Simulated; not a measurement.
This run works on a generated trial structure, not on a known crystal.

Input and command of a plane-wave DFT calculation:

```yaml
crystal:
  lattice:
    - [-1.2891479563, 2.2077065351, -0.0400926298]
    - [0.0874101654, -0.0260930099, 4.1691080535]
    - [3.8552782139, 2.2006826909, 0.0656202585]
  atoms:
    - { symbol: B, position: [0.4081977725, 0.3148826604, 0.1916441146] }
    - { symbol: B, position: [0.0354254844, 0.3399938683, 0.7147766281] }
    - { symbol: B, position: [-0.0428733831, 0.8285665483, 0.3477278394] }
    - { symbol: B, position: [0.5025639956, 0.720048286, 0.8122962308] }
    - { symbol: "N", position: [0.0956423657, 0.1446117448, 0.3139422528] }
    - { symbol: "N", position: [0.4012439079, 0.2617851277, 0.835265018] }
    - { symbol: "N", position: [0.584564944, 0.6903432859, 0.1457289071] }
    - { symbol: "N", position: [0.0152349131, 0.6997684786, 0.6386190092] }
basis:
  ecutwfc: 420
kpoints:
  mp_grid: { grid: [6, 4, 4] }
hamiltonian:
  xc: pbe
scf:
  occupations: { method: gaussian, width: 0.1 }
  lower_state_search: "off"
output:
  forces: true
  stress: true
  eigenvalues: true
relax:
  adjacent_minimum: "off"
  f_tol: 0.025
  max_steps: 60
  cell: { stress_tol: 0.25 }
```

```bash
dft run input.yaml --threads 1 --pin off --max-ram 2560MiB --backend cpu --events-out ev --progress --plain --runs-dir out
```

Processor: Arm Neoverse V2, 1 thread, on a host shared with other jobs.

Q: How long does it run, and how much memory does it take?

A: About 60 s, peak memory 0.34 GiB. It solves 24 bands at 52 k points (after reduction by symmetry) with about 937 plane waves (on the last cell), in 54 SCF iterations over 10 ionic steps.
